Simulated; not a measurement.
Suppose GeBr2 takes space group Amm2 (No. 38), with Ge on 2a and 2b; Br on 2a, 2a and 4e. The guess for GeBr2 is a distorted database cell: GeBr2 type (P4_2/mnm) distorted into a subgroup (largest shift (Å) 0.87).

Method: DFT PBE, scalar-relativistic, plane waves, PAW. Cutoff 420 eV, Γ-centred mesh, Gaussian smearing, no spin polarisation.

Formation energies are uncorrected and refer to the elements' standard structures at the same level. The references include crystalline Br.

Q: Give the relaxed lattice parameters and positions.

A:

Space group Amm2 (No. 38). a = 4.144 Å, b = 9.524 Å, c = 9.767 Å, α = 90.00°, β = 90.00°, γ = 90.00°
| atom | site | symmetry | x | y | z |
| --- | --- | --- | --- | --- | --- |
| Ge | 2a | mm2 | 0.0000 | 0.5000 | 0.4791 |
| Ge | 2b | mm2 | 0.5000 | 0.5000 | 0.9949 |
| Br | 2a | mm2 | 0.0000 | 0.5000 | 0.2119 |
| Br | 2a | mm2 | 0.0000 | 0.5000 | 0.8134 |
| Br | 4e | m.. | 0.5000 | 0.2017 | 0.0004 |

Around Ge on its first site lie 1 Br at 2.61 Å, 4 Br at 2.83 Å and 1 Br at 3.27 Å; around Ge on its second site lie 6 Br at 2.73–2.96 Å; Br on a site of symmetry mm2 has 1 Ge at 2.61 Å and 2 Ge at 2.96 Å; around Br on a second site of symmetry mm2 lie 2 Ge at 2.73 Å and 1 Ge at 3.27 Å; 1 more site not described. Another local minimum with the same sites may exist.

Q: And its energy and gap?

A: The formation energy is −0.544 eV/atom and the gap on the 8×4×4 mesh of the 6-atom cell is 1.59 eV. It lies below the elements, which doesn't yet make it stable against other compounds or structures.

The last run used Gaussian smearing of 0.02 eV. Kohn–Sham gaps at this level usually fall short of measured ones. The reference form of Br is held partly by dispersion forces, which this level lacks. A later test with randomly moved atoms led to a structure 7 meV/atom lower, so this end is a saddle point or a shallow minimum.

Wall times with 6 atoms in the input, where recorded: PBE single point, 5.8 s; PBE cell relaxation (2 runs), 53 to 82 s each. They ran on one thread of Intel Xeon 6975P-C (Granite Rapids). Launch command: `dft run input.yaml --threads 1 --pin off --max-ram 2560MiB --backend cpu --events-out ev --progress --plain --runs-dir out`. Each time covers all that its run computed. The hosts were shared, and the program was a development build.
